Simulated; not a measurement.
All numbers below come from an electronic-structure code, DFT PBE, scalar-relativistic, plane waves, PAW. All cells share a 420 eV cutoff and Γ-centred k meshes spaced at most about 0.3 Å⁻¹ (about 0.25 or finer for metals, 2π included). No spin polarisation.

These are static total energies at zero pressure.

Compare these two cells of Zr₃TiGe₈, each relaxed at this level.

A.

```xyz
12
Lattice="2.6181 -4.4745 0.0000 2.6181 4.4745 0.0000 0.0000 0.0000 9.1344" Properties=species:S:1:pos:R:3 pbc="T T T"
Zr    1.3090    2.2373    6.8421
Zr    1.3090   -2.2373    2.2923
Zr    2.6181    0.0000    0.0000
Ti    0.0000    0.0000    4.5672
Ge    3.9449   -0.7646    2.3321
Ge    1.2912   -0.7646    6.8023
Ge    1.2912    0.7646    2.3321
Ge    3.9449    0.7646    6.8023
Ge    2.6181   -1.4673    4.5672
Ge    2.6181    3.0193    0.0000
Ge    2.6181    1.4673    4.5672
Ge    2.6181   -3.0193    0.0000
```

B.

```xyz
12
Lattice="4.4726 -4.5661 0.0000 4.4726 4.5661 0.0000 0.0000 0.0000 5.2379" Properties=species:S:1:pos:R:3 pbc="T T T"
Zr    0.0000    0.0000    0.0000
Zr    2.2363   -2.2830    1.3033
Zr    2.2363    2.2830    3.9347
Ti    4.4726    0.0000    2.6190
Ge    7.4531    0.0000    2.6190
Ge    3.0328    0.0000    0.0000
Ge    1.4921    0.0000    2.6190
Ge    5.9124    0.0000    0.0000
Ge    3.7124   -2.2359    3.9025
Ge    3.7124    2.2359    1.3354
Ge    5.2327    2.2359    3.9025
Ge    5.2327   -2.2359    1.3354
```

Question: Which arrangement of the elements on these sites is preferred, and by what margin?

Answer: They are level within the accuracy (under 1 meV/atom apart). The two share one framework of sites and differ in which element sits where. A has space group C222 (No. 21), 17.8 Å³/atom and no gap on its mesh; B has space group C222 (No. 21), 17.8 Å³/atom and no gap. Counting Ge atoms around Ti and Zr (those within 1.25 times the shortest such distance or 1.15 times the sum of covalent radii; a plus sign parts nearer from farther groups), A and B both have Zr 10, Ti 4+6. In A, around Zr on a site of symmetry 2 lie 4 Ge at 2.74–2.75 Å, 6 Ge at 2.99–3.02 Å, 2 Ti at 3.45 Å and 2 Zr at 3.46 Å; Ti is surrounded by 4 Ge at 2.69 Å, 6 Ge at 3.00–3.01 Å and 4 Zr at 3.45 Å; Ge on a site of symmetry 1 is surrounded by 1 Ti at 2.69 Å, 2 Ge at 2.69–2.75 Å, 1 Zr at 2.79 Å, 3 Ge at 2.95–3.06 Å, 3 Zr at 2.99–3.02 Å and 4 Ge at 3.42–3.50 Å; 3 more sites not described. In B, around Zr on a site of symmetry 222 lie 4 Ge at 2.79 Å, 6 Ge at 3.01–3.03 Å and 4 Zr at 3.45 Å; Ti is surrounded by 4 Ge at 2.69 Å, 6 Ge at 2.98–2.99 Å and 4 Zr at 3.46 Å; Ge on a site of symmetry 2 has 2 Zr at 2.74 Å, 2 Ge at 2.76 Å, 1 Ti at 2.98 Å, 3 Ge at 2.98–3.04 Å, 2 Zr at 3.01 Å and 4 Ge at 3.40–3.49 Å; 3 more sites not described. Both come from invented guesses. Shaken at random and relaxed again, A came back. Shaken at random and relaxed again, B came back.

The k mesh leaves some 4 meV/atom of noise in the energy of each metallic cell.
